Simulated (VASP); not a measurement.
# YN in VASP: one cell, several levels of theory

What does VASP give for YN in the rocksalt structure, under -2.0 % biaxial strain in the (111) plane, free along [111], the cell held fixed? Runs: PBE, r2SCAN. The results are then set beside those of the unnamed code for the same cell.

Code: VASP 6.6.1. PAW datasets, plane waves. Spin-unpolarised throughout; all numbers are computed.

## 1. The structure to begin with

The cell comes from an earlier relaxation with r2SCAN in another program, then strained, with the atoms relaxed again.

It is trigonal, R-3m (No. 166); a = 3.393 Å, c = 8.561 Å in the conventional setting, 14.22 Å³ an atom. Y has 6 N at 2.42 Å; N has 6 Y at 2.42 Å.

Structure file:

```
CELL_PARAMETERS angstrom
0.04821 2.44730 2.44730
2.44730 0.04821 2.44730
2.44730 2.44730 0.04821
ATOMIC_POSITIONS crystal
Y 0.00000 0.00000 0.00000
N 0.50000 0.50000 0.50000
```

## 2. Single point with PBE

INCAR reads:

```
ENCUT = 520.000000
SIGMA = 0.020000
EDIFF = 1.00e-07
GGA = PE
PREC = Accurate
IBRION = -1
ISIF = 2
ISMEAR = -1
NBANDS = 15
NELM = 120
NSW = 0
LASPH = .TRUE.
LCHARG = .FALSE.
LWAVE = .FALSE.
LREAL = .FALSE.
```

KPOINTS reads:

```
KPOINTS created by Atomic Simulation Environment
0
Gamma
10 10 10
0 0 0
```

KPOINTS_OPT reads:

```
special points
7
Reciprocal
0.0000000000 0.0000000000 0.0000000000 1
0.5000000000 0.0000000000 0.5000000000 1
0.6250000000 0.2500000000 0.6250000000 1
0.3750000000 0.3750000000 0.7500000000 1
0.5000000000 0.5000000000 0.5000000000 1
0.5000000000 0.2500000000 0.7500000000 1
0.0000000000 0.5000000000 0.5000000000 1
```

POSCAR reads:

```
Y  N
 1.0000000000000000
     0.0482133326000000    2.4473005124000000    2.4473005124000000
     2.4473005124000000    0.0482133326000000    2.4473005124000000
     2.4473005124000000    2.4473005124000000    0.0482133326000000
 Y   N
   1   1
Cartesian
  0.0000000000000000  0.0000000000000000  0.0000000000000000
  2.4714071786999994  2.4714071786999994  2.4714071786999994
```

The run uses the recommended PBE PAW datasets (16 valence electrons a neutral cell).

The run is started by

```console
> mpirun -np 1 vasp_std
```

Standard output, without the iteration lines:

```text
POSCAR found type information on POSCAR Y N
 POSCAR found :  2 types and       2 ions
 LDA part: xc-table for (Slater+PW92), standard interpolation
 POSCAR, INCAR and KPOINTS ok, starting setup
 FFT: planning ... GRIDC
 FFT: planning ... GRID_SOFT
 FFT: planning ... GRID
 WAVECAR not read
 entering main loop
 Start KPOINTS_OPT (optional k-point list driver)
k-point batch [1-7\7]
```

OSZICAR:

```text
N       E                     dE             d eps       ncg     rms          rms(c)
DAV:   1     0.526644215316E+02    0.52664E+02   -0.84218E+03  3480   0.108E+03
DAV:   2    -0.190314892378E+02   -0.71696E+02   -0.65286E+02  4744   0.231E+02
DAV:   3    -0.218408939652E+02   -0.28094E+01   -0.27960E+01  4319   0.393E+01
DAV:   4    -0.218844895243E+02   -0.43596E-01   -0.43582E-01  4296   0.479E+00
DAV:   5    -0.218851463812E+02   -0.65686E-03   -0.65685E-03  4252   0.494E-01    0.327E+01
DAV:   6    -0.184380124017E+02    0.34471E+01   -0.86977E+00  3858   0.249E+01    0.345E+01
DAV:   7    -0.182201389199E+02    0.21787E+00   -0.53903E-01  4441   0.649E+00    0.247E+01
DAV:   8    -0.182177504783E+02    0.23884E-02   -0.23347E-01  5375   0.433E+00    0.986E+00
DAV:   9    -0.181947245547E+02    0.23026E-01   -0.35023E-02  4889   0.194E+00    0.168E+00
DAV:  10    -0.181951532889E+02   -0.42873E-03   -0.40267E-03  3916   0.563E-01    0.393E-01
DAV:  11    -0.181951626499E+02   -0.93610E-05   -0.22299E-04  4433   0.130E-01    0.272E-01
DAV:  12    -0.181951561223E+02    0.65276E-05   -0.15330E-05  4524   0.334E-02    0.796E-02
DAV:  13    -0.181951572594E+02   -0.11371E-05   -0.14769E-06  3622   0.120E-02    0.506E-03
DAV:  14    -0.181951573600E+02   -0.10058E-06   -0.14420E-07  3965   0.326E-03    0.124E-03
DAV:  15    -0.181951573067E+02    0.53347E-07   -0.14175E-08  1915   0.102E-03
   1 F= -.18195157E+02 E0= -.18195127E+02  d E =-.613581E-04
       N       E                     dE             ncg
DAV:   1     0.192585550134E+04   -0.46113E+04      210
DAV:   2     0.146613491487E+04   -0.45972E+03      259
DAV:   3     0.145031390516E+04   -0.15821E+02      296
DAV:   4     0.145010660938E+04   -0.20730E+00      224
DAV:   5     0.145010459109E+04   -0.20183E-02      252
DAV:   6     0.145010456834E+04   -0.22749E-04      252
DAV:   7     0.145010456802E+04   -0.32141E-06      266
DAV:   8     0.145010456802E+04   -0.38531E-08      175
```

The lines after F= are the extra pass for the points of KPOINTS_OPT, at fixed density; their E is not a total energy.

Parts of OUTCAR:

```text
k-points           NKPTS =    116   k-points in BZ     NKDIM =    116   number of bands    NBANDS=     15

   NELECT =      16.0000    total number of electrons

   dimension x,y,z NGX =    28 NGY =   28 NGZ =   28
   dimension x,y,z NGXF=    56 NGYF=   56 NGZF=   56

  energy-cutoff  :      520.00
  volume of cell :       28.45
      direct lattice vectors                 reciprocal lattice vectors
     0.048213333  2.447300512  2.447300512    -0.210445505  0.206379698  0.206379698
     2.447300512  0.048213333  2.447300512     0.206379698 -0.210445505  0.206379698
     2.447300512  2.447300512  0.048213333     0.206379698  0.206379698 -0.210445505

 k-points in reciprocal lattice and weights: KPOINTS created by Atomic Simulation Env
   0.00000000  0.00000000  0.00000000       0.001
   0.10000000 -0.00000000 -0.00000000       0.006
   0.20000000 -0.00000000 -0.00000000       0.006
   0.30000000  0.00000000 -0.00000000       0.006
   0.40000000  0.00000000  0.00000000       0.006
   0.50000000 -0.00000000  0.00000000       0.003
   0.10000000  0.10000000 -0.00000000       0.006
   0.20000000  0.10000000 -0.00000000       0.012
[... 108 more k-points ...]

 E-fermi :   4.4032

 k-point     1 :       0.0000    0.0000    0.0000
  band No.  band energies     occupation
      1     -36.4091      2.00000
      2     -16.0417      2.00000
      3     -16.0202      2.00000
      4     -16.0202      2.00000
      5      -8.6667      2.00000
      6       4.2313      1.99963
      7       4.3625      1.76884
      8       4.3625      1.76884
      9       7.2131      0.00000
     10       7.6122      0.00000
     11       7.6122      0.00000
     12       8.7514      0.00000
     13       9.5540      0.00000
     14       9.5540      0.00000
     15      15.2417      0.00000

 k-point     2 :       0.1000   -0.0000   -0.0000
  band No.  band energies     occupation
      1     -36.3959      2.00000
      2     -16.1625      2.00000
      3     -16.0470      2.00000
      4     -16.0310      2.00000
      5      -8.4780      2.00000
      6       3.7161      2.00000
      7       3.8824      2.00000
      8       4.0173      2.00000
      9       7.4480      0.00000
     10       7.6878      0.00000
     11       7.8624      0.00000
     12       9.3383      0.00000
     13      10.0824      0.00000
     14      10.0851      0.00000
     15      15.9399      0.00000

 k-point     3 :       0.2000   -0.0000   -0.0000
  band No.  band energies     occupation
      1     -36.3612      2.00000
      2     -16.5037      2.00000
      3     -16.0670      2.00000
      4     -16.0590      2.00000
      5      -8.0005      2.00000
      6       2.4921      2.00000
      7       3.1389      2.00000
      8       3.3162      2.00000
      9       7.8055      0.00000
     10       8.2163      0.00000
     11       8.5487      0.00000
     12      10.5637      0.00000
     13      11.3334      0.00000
     14      11.3510      0.00000
     15      17.5868      0.00000

 k-point     4 :       0.3000    0.0000   -0.0000
  band No.  band energies     occupation
      1     -36.3179      2.00000
      2     -16.8863      2.00000
      3     -16.0933      2.00000
      4     -16.0912      2.00000
      5      -7.4277      2.00000
      6       1.3095      2.00000
      7       2.4523      2.00000
      8       2.6599      2.00000
      9       8.3676      0.00000
     10       9.1923      0.00000
     11       9.5490      0.00000
     12      11.6403      0.00000
     13      12.8103      0.00000
     14      12.8458      0.00000
     15      18.6734      0.00000

 k-point     5 :       0.4000    0.0000    0.0000
  band No.  band energies     occupation
      1     -36.2825      2.00000
      2     -17.1713      2.00000
      3     -16.1207      2.00000
      4     -16.1104      2.00000
      5      -6.9623      2.00000
      6       0.4692      2.00000
      7       1.9965      2.00000
      8       2.2231      2.00000
      9       9.2934      0.00000
     10      10.2314      0.00000
     11      10.5907      0.00000
     12      11.8009      0.00000
     13      14.1344      0.00000
     14      14.1813      0.00000
     15      18.5460      0.00000

[... the tables of k-points 6 to 116 left out ...]

  Total        1.0889554      1.0889554      1.0889554     -0.4646237     -0.4646237     -0.4646237
  in kB       61.3273652     61.3273652     61.3273652    -26.1664941    -26.1664941    -26.1664941
  external PRESSURE =      61.3273652 kB  Pullay stress =       0.0000000 kB

 POSITION                                       TOTAL-FORCE (eV/Angst)
 -----------------------------------------------------------------------------------
      0.00000      0.00000      0.00000         0.000000     -0.000000     -0.000000
      2.47141      2.47141      2.47141        -0.000000      0.000000      0.000000
 -----------------------------------------------------------------------------------
    total drift:                                0.000000      0.000000      0.000000

  FREE ENERGIE OF THE ION-ELECTRON SYSTEM (eV)
  ---------------------------------------------------
  free  energy   TOTEN  =       -18.1951573067 eV

  energy  without entropy=      -18.1950959486  energy(sigma->0) =      -18.19512663
```

Hardware: 1 MPI rank of Intel Xeon Platinum 8488C, shared host.

The levels at the points of KPOINTS_OPT are read from vasprun.xml.

Near the gap, in eV above the top of the last filled band v; c is the band after it:

| point | v−1 | v | c | c+1 |
| --- | --- | --- | --- | --- |
| Γ | 0.00 | 0.00 | 2.85 | 3.25 |
| X | -0.46 | -0.36 | 0.09 | 6.96 |
| U | -1.61 | -1.29 | 2.36 | 6.42 |
| K | -1.61 | -1.29 | 2.36 | 6.42 |
| L | -2.22 | -2.22 | 5.69 | 6.33 |
| W | -1.61 | -1.53 | 3.98 | 4.06 |

PBE gives an indirect gap of 0.09 eV, from Γ to X; the least direct gap is 0.45 eV. The pressure is 6.13 GPa; the forces vanish within 0.01 eV/Å.

## 3. r2SCAN at this geometry

INCAR: that of step 2 with these lines changed.

```diff
@@ -3,3 +3,4 @@
 EDIFF = 1.00e-07
-GGA = PE
+ALGO = Normal
+METAGGA = R2SCAN
 PREC = Accurate
```

KPOINTS is that of step 2.

KPOINTS_OPT is that of step 2.

POSCAR is that of step 2.

The run is started by

```console
> mpirun -np 1 vasp_std
```

Printed to the terminal (iteration lines stand in OSZICAR):

```text
POSCAR found type information on POSCAR Y N
 POSCAR found :  2 types and       2 ions
 -----------------------------------------------------------------------------
|                                                                             |
|                                                                             |
|     You enforced a specific xc type in the INCAR file but a different       |
|     I HOPE YOU KNOW WHAT YOU ARE DOING!                                     |
|                                                                             |
 -----------------------------------------------------------------------------

 LDA part: xc-table for (None), standard interpolation
 POSCAR, INCAR and KPOINTS ok, starting setup
 FFT: planning ... GRIDC
 FFT: planning ... GRID_SOFT
 FFT: planning ... GRID
 WAVECAR not read
 entering main loop
 Start KPOINTS_OPT (optional k-point list driver)
k-point batch [1-7\7]
```

OSZICAR:

```text
N       E                     dE             d eps       ncg     rms          rms(c)
DAV:   1     0.344052467435E+02    0.34405E+02   -0.85862E+03  3480   0.110E+03
DAV:   2    -0.386992130703E+02   -0.73104E+02   -0.66571E+02  4742   0.237E+02
DAV:   3    -0.416176986839E+02   -0.29185E+01   -0.28981E+01  4372   0.407E+01
DAV:   4    -0.416616426140E+02   -0.43944E-01   -0.43933E-01  4147   0.486E+00
DAV:   5    -0.416621816020E+02   -0.53899E-03   -0.53898E-03  4320   0.441E-01    0.341E+01
DAV:   6    -0.332148235418E+02    0.84474E+01   -0.60308E+00  4243   0.228E+01    0.330E+01
DAV:   7    -0.333906572802E+02   -0.17583E+00   -0.42375E-01  4117   0.577E+00    0.216E+01
DAV:   8    -0.334154932386E+02   -0.24836E-01   -0.12096E-01  5245   0.316E+00    0.257E+00
DAV:   9    -0.334116547429E+02    0.38385E-02   -0.16735E-02  4159   0.101E+00    0.666E-01
DAV:  10    -0.334115529389E+02    0.10180E-03   -0.13493E-03  4103   0.424E-01    0.238E-01
DAV:  11    -0.334115838639E+02   -0.30925E-04   -0.20836E-04  4110   0.147E-01    0.688E-02
DAV:  12    -0.334115749433E+02    0.89206E-05   -0.29606E-05  4397   0.579E-02    0.491E-02
DAV:  13    -0.334115771065E+02   -0.21632E-05   -0.61028E-06  3879   0.253E-02    0.794E-03
DAV:  14    -0.334115771414E+02   -0.34835E-07   -0.35649E-07  4509   0.558E-03
   1 F= -.33411577E+02 E0= -.33411577E+02  d E =-.132681E-07
       N       E                     dE             ncg
DAV:   1     0.187368436698E+04   -0.46635E+04      210
DAV:   2     0.139321055032E+04   -0.48047E+03      259
DAV:   3     0.137688641512E+04   -0.16324E+02      296
DAV:   4     0.137666172982E+04   -0.22469E+00      232
DAV:   5     0.137666040995E+04   -0.13199E-02      252
DAV:   6     0.137666039535E+04   -0.14606E-04      260
DAV:   7     0.137666039515E+04   -0.19517E-06      258
DAV:   8     0.137666039515E+04   -0.25329E-08      182
```

OUTCAR, selected sections:

```text
k-points           NKPTS =    116   k-points in BZ     NKDIM =    116   number of bands    NBANDS=     15

   NELECT =      16.0000    total number of electrons

   dimension x,y,z NGX =    28 NGY =   28 NGZ =   28
   dimension x,y,z NGXF=    56 NGYF=   56 NGZF=   56

  energy-cutoff  :      520.00
  volume of cell :       28.45
      direct lattice vectors                 reciprocal lattice vectors
     0.048213333  2.447300512  2.447300512    -0.210445505  0.206379698  0.206379698
     2.447300512  0.048213333  2.447300512     0.206379698 -0.210445505  0.206379698
     2.447300512  2.447300512  0.048213333     0.206379698  0.206379698 -0.210445505

 k-points in reciprocal lattice and weights: KPOINTS created by Atomic Simulation Env
   0.00000000  0.00000000  0.00000000       0.001
   0.10000000 -0.00000000 -0.00000000       0.006
   0.20000000 -0.00000000 -0.00000000       0.006
   0.30000000  0.00000000 -0.00000000       0.006
   0.40000000  0.00000000  0.00000000       0.006
   0.50000000 -0.00000000  0.00000000       0.003
   0.10000000  0.10000000 -0.00000000       0.006
   0.20000000  0.10000000 -0.00000000       0.012
[... 108 more k-points ...]

 E-fermi :   4.4730

 k-point     1 :       0.0000    0.0000    0.0000
  band No.  band energies     occupation
      1     -37.8776      2.00000
      2     -16.8474      2.00000
      3     -16.8309      2.00000
      4     -16.8309      2.00000
      5      -9.5420      2.00000
      6       4.0946      2.00000
      7       4.2335      1.99999
      8       4.2335      1.99999
      9       7.5237      0.00000
     10       7.9196      0.00000
     11       7.9196      0.00000
     12       9.3541      0.00000
     13       9.9054      0.00000
     14       9.9054      0.00000
     15      15.9132      0.00000

 k-point     2 :       0.1000   -0.0000   -0.0000
  band No.  band energies     occupation
      1     -37.8640      2.00000
      2     -16.9780      2.00000
      3     -16.8528      2.00000
      4     -16.8412      2.00000
      5      -9.3511      2.00000
      6       3.6062      2.00000
      7       3.7484      2.00000
      8       3.8877      2.00000
      9       7.7661      0.00000
     10       8.0012      0.00000
     11       8.1746      0.00000
     12       9.9292      0.00000
     13      10.4463      0.00000
     14      10.4492      0.00000
     15      16.6153      0.00000

 k-point     3 :       0.2000   -0.0000   -0.0000
  band No.  band energies     occupation
      1     -37.8281      2.00000
      2     -17.3317      2.00000
      3     -16.8713      2.00000
      4     -16.8681      2.00000
      5      -8.8706      2.00000
      6       2.3922      2.00000
      7       2.9911      2.00000
      8       3.1753      2.00000
      9       8.1477      0.00000
     10       8.5448      0.00000
     11       8.8770      0.00000
     12      11.1679      0.00000
     13      11.7405      0.00000
     14      11.7595      0.00000
     15      18.2628      0.00000

 k-point     4 :       0.3000    0.0000   -0.0000
  band No.  band energies     occupation
      1     -37.7834      2.00000
      2     -17.7274      2.00000
      3     -16.9008      2.00000
      4     -16.8936      2.00000
      5      -8.2983      2.00000
      6       1.2033      2.00000
      7       2.2857      2.00000
      8       2.5012      2.00000
      9       8.7325      0.00000
     10       9.5484      0.00000
     11       9.9024      0.00000
     12      12.2569      0.00000
     13      13.2798      0.00000
     14      13.3186      0.00000
     15      19.3200      0.00000

 k-point     5 :       0.4000    0.0000    0.0000
  band No.  band energies     occupation
      1     -37.7468      2.00000
      2     -18.0218      2.00000
      3     -16.9270      2.00000
      4     -16.9115      2.00000
      5      -7.8382      2.00000
      6       0.3594      2.00000
      7       1.8151      2.00000
      8       2.0503      2.00000
      9       9.6881      0.00000
     10      10.6189      0.00000
     11      10.9717      0.00000
     12      12.3532      0.00000
     13      14.6581      0.00000
     14      14.7114      0.00000
     15      19.3011      0.00000

[... the tables of k-points 6 to 116 left out ...]

  Total        0.9864326      0.9864326      0.9864326     -0.4905762     -0.4905762     -0.4905762
  in kB       55.5535298     55.5535298     55.5535298    -27.6280807    -27.6280807    -27.6280807
  external PRESSURE =      55.5535298 kB  Pullay stress =       0.0000000 kB

 POSITION                                       TOTAL-FORCE (eV/Angst)
 -----------------------------------------------------------------------------------
      0.00000      0.00000      0.00000         0.000000     -0.000000     -0.000000
      2.47141      2.47141      2.47141        -0.000000      0.000000      0.000000
 -----------------------------------------------------------------------------------
    total drift:                                0.000000      0.000000      0.000000

  FREE ENERGIE OF THE ION-ELECTRON SYSTEM (eV)
  ---------------------------------------------------
  free  energy   TOTEN  =       -33.4115771414 eV

  energy  without entropy=      -33.4115771281  energy(sigma->0) =      -33.41157713
```

Hardware: 1 MPI rank of Intel Xeon Platinum 8488C, shared host.

The levels at the points of KPOINTS_OPT are read from vasprun.xml.

Near the gap, in eV above the top of the last filled band v; c is the band after it:

| point | v−1 | v | c | c+1 |
| --- | --- | --- | --- | --- |
| Γ | 0.00 | 0.00 | 3.29 | 3.69 |
| X | -0.48 | -0.37 | 0.49 | 7.45 |
| U | -1.62 | -1.33 | 2.77 | 6.99 |
| K | -1.62 | -1.33 | 2.77 | 6.99 |
| L | -2.27 | -2.27 | 6.25 | 6.85 |
| W | -1.61 | -1.52 | 4.44 | 4.53 |

The r2SCAN gap is 0.49 eV and indirect (Γ to X), with 0.86 eV as the least direct one. The pressure is 5.56 GPa; the forces vanish within 0.01 eV/Å.

## 4. Results

```
 level  gap (eV)  pressure (GPa)  unnamed: gap (eV)  unnamed: pressure (GPa)
   PBE      0.09            6.13              0.09                    6.33
r2SCAN      0.49            5.56              0.47                    5.50
```

In words: The gap runs from 0.09 eV (PBE) to 0.49 eV (r2SCAN). At this one volume the pressure spans 5.6 GPa (r2SCAN) to 6.1 GPa (PBE): PBE wants the largest cell and r2SCAN the smallest. The two programs agree on the gap within 0.02 eV, far less than the spread between functionals. The two codes have different PAW datasets and cutoffs.

Wall time of the runs with 2 atoms in the input: PBE single point, 70 s; r2SCAN single point, 3.1 min. They ran on one MPI rank of Intel Xeon Platinum 8488C. The times give a sense of scale, and aren't a controlled comparison. The machines were shared with other jobs.
